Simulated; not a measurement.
Level of theory: DFT PBE, scalar-relativistic, plane waves, PAW. All cells share a 420 eV cutoff and Γ-centred k meshes spaced at most about 0.3 Å⁻¹ (about 0.25 or finer for metals, 2π included). No spin polarisation.

Temperature and zero-point effects are left out.

Question: Which of these relaxed structures of La₃F is the lowest in energy?
1.

```
CELL_PARAMETERS angstrom
6.24426 0.00000 0.00000
0.00000 6.24426 0.00000
0.00000 0.00000 6.24426
ATOMIC_POSITIONS crystal
La 0.00000 0.25000 0.50000
La 0.00000 0.75000 0.50000
La 0.25000 0.50000 0.00000
La 0.75000 0.50000 0.00000
La 0.50000 0.00000 0.25000
La 0.50000 0.00000 0.75000
F 0.50000 0.50000 0.50000
F 0.00000 0.00000 0.00000
```

2.

```
CELL_PARAMETERS angstrom
-2.07116 2.07116 7.03979
2.07116 -2.07116 7.03979
2.07116 2.07116 -7.03979
ATOMIC_POSITIONS crystal
La 0.75000 0.25000 0.50000
La 0.25000 0.75000 0.50000
La 0.50000 0.50000 0.00000
F 0.00000 0.00000 0.00000
```

3.

```
CELL_PARAMETERS angstrom
0.00000 3.82960 3.82960
3.82960 0.00000 3.82960
3.82960 3.82960 0.00000
ATOMIC_POSITIONS crystal
La 0.25000 0.25000 0.25000
La 0.75000 0.75000 0.75000
La 0.00000 0.00000 0.00000
F 0.50000 0.50000 0.50000
```

4.

```
CELL_PARAMETERS angstrom
5.74444 0.00000 0.00000
0.00000 5.74444 0.00000
0.00000 0.00000 3.48049
ATOMIC_POSITIONS crystal
La 0.00000 0.50000 0.00000
La 0.50000 0.00000 0.00000
La 0.00000 0.00000 0.50000
F 0.50000 0.50000 0.50000
```

Answer: 4. The next of these, cell 2, lies 161 meV/atom higher. Forms: cell 4 P4/mmm; cell 2 I4/mmm; cell 1 Pm-3n; cell 3 BiF3 (D0_3) type, Fm-3m. Counting La atoms around F (those within 1.25 times the shortest such distance or 1.15 times the sum of covalent radii, 1.27 where that leaves under three; a plus sign parts nearer from farther groups; the shortest distance is added where it exceeds 1.18 times the sum of covalent radii): cell 4 has F 8+4 from 3.4 Å; cell 2 has F 4; cell 1 has F 12 from 3.5 Å; cell 3 has F 8+6 from 3.3 Å. All come from invented guesses. The lowest form computed isn't among them: it has the anti-ReO3 type, space group Pm-3m (No. 221), 34.4 Å³/atom and lies 58 meV/atom below the best shown.

Cells relaxed within their symmetry can be saddle points. Some candidate types were left out of the draw beforehand, so a known form may be missing.
